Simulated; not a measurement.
This is a relaxation of cell and atoms with the program on an ordered 8-atom cell of Al4SbN3 on the zincblende lattice (P-4m2); the level of theory is r2SCAN. The starting cell comes from a relaxation with PBE.

```yaml
crystal:
  lattice:
    - [3.1320882912, 0.0, 0.0]
    - [0.0, 3.1320882912, 0.0]
    - [0.0, 0.0, 11.8756808165]
  atoms:
    - { symbol: "N", position: [0.0, 0.0, 0.1838770966] }
    - { symbol: Al, position: [0.0, 0.5, 0.0923449322] }
    - { symbol: "N", position: [0.5, 0.5, 0.0] }
    - { symbol: Al, position: [0.5, 0.0, 0.9076550678] }
    - { symbol: "N", position: [0.0, 0.0, 0.8161229034] }
    - { symbol: Al, position: [0.0, 0.5, 0.7238234582] }
    - { symbol: Sb, position: [0.5, 0.5, 0.5] }
    - { symbol: Al, position: [0.5, 0.0, 0.2761765418] }
kpoints:
  mp_grid: { grid: [8, 8, 2] }
hamiltonian:
  xc: r2scan
scf:
  occupations: { method: fermi_dirac, width: 0.02 }
relax:
  f_tol: 0.005
  cell: {}
```

The trajectory has 7 recorded frames, each with positions in Å and forces in eV/Å. Some frames, the last among them, repeat a geometry solved again on a basis re-selected at its cell; pressure is positive in compression.

Step 1: energy 0.0 meV/atom from step 1, largest force component 0.249 eV/Å, pressure -2.91 GPa
```xyz
8
Lattice="3.1321 0.0000 0.0000 0.0000 3.1321 0.0000 0.0000 0.0000 11.8757" Properties=species:S:1:pos:R:3:forces:R:3 pbc="T T T"
N     0.0000    0.0000    2.1837    0.0000    0.0000   -0.0037
Al    0.0000    1.5660    1.0967    0.0000    0.0000    0.0191
N     1.5660    1.5660    0.0000    0.0000    0.0000    0.0000
Al    1.5660    0.0000   10.7790    0.0000    0.0000   -0.0191
N     0.0000    0.0000    9.6920    0.0000    0.0000    0.0037
Al    0.0000    1.5660    8.5959    0.0000    0.0000    0.2492
Sb    1.5660    1.5660    5.9378    0.0000    0.0000    0.0000
Al    1.5660    0.0000    3.2798    0.0000    0.0000   -0.2492
```

Step 2: energy -2.5 meV/atom from step 1, largest force component 0.183 eV/Å, pressure -1.23 GPa
```xyz
8
Lattice="3.1162 0.0000 0.0000 0.0000 3.1162 0.0000 0.0000 0.0000 11.8282" Properties=species:S:1:pos:R:3:forces:R:3 pbc="T T T"
N     0.0000    0.0000    2.1773    0.0000    0.0000    0.0155
Al    0.0000    1.5581    1.0938    0.0000    0.0000    0.0192
N     1.5581    1.5581    0.0000    0.0000    0.0000    0.0000
Al    1.5581    0.0000   10.7344    0.0000    0.0000   -0.0192
N     0.0000    0.0000    9.6509    0.0000    0.0000   -0.0155
Al    0.0000    1.5581    8.5582    0.0000    0.0000    0.1830
Sb    1.5581    1.5581    5.9141    0.0000    0.0000    0.0000
Al    1.5581    0.0000    3.2700    0.0000    0.0000   -0.1830
```

Step 3: energy -3.3 meV/atom from step 1, largest force component 0.009 eV/Å, pressure +0.05 GPa
```xyz
8
Lattice="3.1063 0.0000 0.0000 0.0000 3.1063 0.0000 0.0000 0.0000 11.8205" Properties=species:S:1:pos:R:3:forces:R:3 pbc="T T T"
N     0.0000    0.0000    2.1661    0.0000    0.0000   -0.0005
Al    0.0000    1.5532    1.0889    0.0000    0.0000    0.0037
N     1.5532    1.5532    0.0000    0.0000    0.0000    0.0000
Al    1.5532    0.0000   10.7316    0.0000    0.0000   -0.0037
N     0.0000    0.0000    9.6544    0.0000    0.0000    0.0005
Al    0.0000    1.5532    8.5704    0.0000    0.0000    0.0093
Sb    1.5532    1.5532    5.9103    0.0000    0.0000    0.0000
Al    1.5532    0.0000    3.2501    0.0000    0.0000   -0.0093
```

Step 4: energy -3.4 meV/atom from step 1, largest force component 0.008 eV/Å, pressure +0.04 GPa
```xyz
8
Lattice="3.1045 0.0000 0.0000 0.0000 3.1045 0.0000 0.0000 0.0000 11.8445" Properties=species:S:1:pos:R:3:forces:R:3 pbc="T T T"
N     0.0000    0.0000    2.1675    0.0000    0.0000   -0.0084
Al    0.0000    1.5523    1.0898    0.0000    0.0000   -0.0016
N     1.5523    1.5523    0.0000    0.0000    0.0000    0.0000
Al    1.5523    0.0000   10.7547    0.0000    0.0000    0.0016
N     0.0000    0.0000    9.6770    0.0000    0.0000    0.0084
Al    0.0000    1.5523    8.5924    0.0000    0.0000   -0.0063
Sb    1.5523    1.5523    5.9222    0.0000    0.0000    0.0000
Al    1.5523    0.0000    3.2521    0.0000    0.0000    0.0063
```

Step 5: energy -3.5 meV/atom from step 1, largest force component 0.016 eV/Å, pressure +0.03 GPa
```xyz
8
Lattice="3.0937 0.0000 0.0000 0.0000 3.0937 0.0000 0.0000 0.0000 11.9592" Properties=species:S:1:pos:R:3:forces:R:3 pbc="T T T"
N     0.0000    0.0000    2.1760    0.0000    0.0000   -0.0113
Al    0.0000    1.5468    1.0942    0.0000    0.0000   -0.0102
N     1.5468    1.5468    0.0000    0.0000    0.0000    0.0000
Al    1.5468    0.0000   10.8650    0.0000    0.0000    0.0102
N     0.0000    0.0000    9.7833    0.0000    0.0000    0.0113
Al    0.0000    1.5468    8.6916    0.0000    0.0000   -0.0158
Sb    1.5468    1.5468    5.9796    0.0000    0.0000    0.0000
Al    1.5468    0.0000    3.2676    0.0000    0.0000    0.0158
```

Step 6: energy -3.5 meV/atom from step 1, largest force component 0.003 eV/Å, pressure 0.00 GPa
```xyz
8
Lattice="3.0921 0.0000 0.0000 0.0000 3.0921 0.0000 0.0000 0.0000 11.9782" Properties=species:S:1:pos:R:3:forces:R:3 pbc="T T T"
N     0.0000    0.0000    2.1768    0.0000    0.0000   -0.0022
Al    0.0000    1.5461    1.0942    0.0000    0.0000    0.0034
N     1.5461    1.5461    0.0000    0.0000    0.0000    0.0000
Al    1.5461    0.0000   10.8841    0.0000    0.0000   -0.0034
N     0.0000    0.0000    9.8015    0.0000    0.0000    0.0022
Al    0.0000    1.5461    8.7077    0.0000    0.0000   -0.0026
Sb    1.5461    1.5461    5.9891    0.0000    0.0000    0.0000
Al    1.5461    0.0000    3.2706    0.0000    0.0000    0.0026
```

Step 7: energy -3.5 meV/atom from step 1, largest force component 0.003 eV/Å, pressure 0.00 GPa
```xyz
8
Lattice="3.0921 0.0000 0.0000 0.0000 3.0921 0.0000 0.0000 0.0000 11.9782" Properties=species:S:1:pos:R:3:forces:R:3 pbc="T T T"
N     0.0000    0.0000    2.1768    0.0000    0.0000   -0.0022
Al    0.0000    1.5461    1.0942    0.0000    0.0000    0.0034
N     1.5461    1.5461    0.0000    0.0000    0.0000    0.0000
Al    1.5461    0.0000   10.8841    0.0000    0.0000   -0.0034
N     0.0000    0.0000    9.8015    0.0000    0.0000    0.0022
Al    0.0000    1.5461    8.7077    0.0000    0.0000   -0.0026
Sb    1.5461    1.5461    5.9891    0.0000    0.0000    0.0000
Al    1.5461    0.0000    3.2706    0.0000    0.0000    0.0026
```

The walk took 6 steps, besides SCFs solved again on a fresh basis, and changed the volume by -1.7 %. The last SCF, on a fresh basis, lies 3.5 meV an atom below the first. At the end: the symmetry is P-4m2 (No. 115, tetragonal); conventional cell a = 3.092 Å, c = 11.978 Å, 14.32 Å³ an atom. N is surrounded by 4 Al at 1.89 Å; Al is surrounded by 4 N at 1.89 Å; Al is surrounded by 2 N at 1.89 Å and 2 Sb at 3.13 Å; Sb is surrounded by 4 Sb at 3.09 Å and 4 Al at 3.13 Å.

Run as `dft run input.yaml --threads 4 --pin off --max-ram 6451MiB --backend cpu --events-out ev --progress --plain --runs-dir out`. Wall time 21 s on 4 threads of Intel(R) Xeon(R) 6975P-C (Granite Rapids) (shared host), load about 0.5 per core; peak host memory 0.68 GiB.

Simulation only: spin-unpolarised, and no claim that this is the phase found in nature.
